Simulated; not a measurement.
Method: DFT PBE, scalar-relativistic, plane waves, PAW. Settings: cutoff 420 eV, Γ-centred meshes spaced at most about 0.3 Å⁻¹, and about 0.25 Å⁻¹ or finer for metals (2π included), Gaussian smearing. No spin polarisation.

Each guess is relaxed in cell and atoms at zero pressure, on a coarse mesh first where it starts far from rest and then on a converged one. The steps can't lower the symmetry of the start, but it can rise. Energies are static (0 K, no zero-point motion).

Two unrelaxed guesses for Na₆N:

A.

```cif
data_structure
_symmetry_space_group_name_H-M 'Pm-3m'
_symmetry_Int_Tables_number 221
_cell_length_a 5.0286
_cell_length_b 5.0286
_cell_length_c 5.0286
_cell_angle_alpha 90.000
_cell_angle_beta 90.000
_cell_angle_gamma 90.000
_cell_volume 127.16
loop_
_atom_site_label
_atom_site_type_symbol
_atom_site_symmetry_multiplicity
_atom_site_Wyckoff_symbol
_atom_site_fract_x
_atom_site_fract_y
_atom_site_fract_z
_atom_site_occupancy
Na1 Na 6 e 0.00000 0.00000 0.29940 1
N1 N 1 b 0.50000 0.50000 0.50000 1
```

B.

```cif
data_structure
_symmetry_space_group_name_H-M 'Fm-3m'
_symmetry_Int_Tables_number 225
_cell_length_a 8.2438
_cell_length_b 8.2438
_cell_length_c 8.2438
_cell_angle_alpha 90.000
_cell_angle_beta 90.000
_cell_angle_gamma 90.000
_cell_volume 560.25
loop_
_atom_site_label
_atom_site_type_symbol
_atom_site_symmetry_multiplicity
_atom_site_Wyckoff_symbol
_atom_site_fract_x
_atom_site_fract_y
_atom_site_fract_z
_atom_site_occupancy
Na1 Na 24 e 0.26050 0.00000 0.00000 1
N1 N 4 b 0.50000 0.00000 0.00000 1
```

Problem. Do they relax into the same structure? If not, which is lower?

Solution. No. B ends lower, by 1.19 eV/atom. A: Pm-3m at 18.2 Å³/atom → Pm-3m at 75.7 Å³/atom; B: Fm-3m at 20.0 Å³/atom → Fm-3m at 35.3 Å³/atom. Counting Na atoms around N (those within 1.25 times the shortest such distance or 1.15 times the sum of covalent radii; the shortest distance is added where it is long for a bond), the end of A has N 24 from 5.9 Å and the end of B has N 6. End of A. Conventional cell: a = 8.093 Å. Na has 1 Na at 3.17 Å, 4 Na at 3.48 Å, 1 Na at 4.92 Å and 4 N at 5.94 Å; around N lie 24 Na at 5.94 Å (long contacts). End of B. Conventional cell: a = 9.958 Å. Na has 1 N at 2.34 Å and 4 Na at 3.31 Å; N is surrounded by 6 Na at 2.34 Å.

Ends held by symmetry can be saddle points. Even the lowest of the cells shown lies +0.18 eV/atom against the elements. Some types were kept out of the candidates beforehand, so the set may lack a known form.
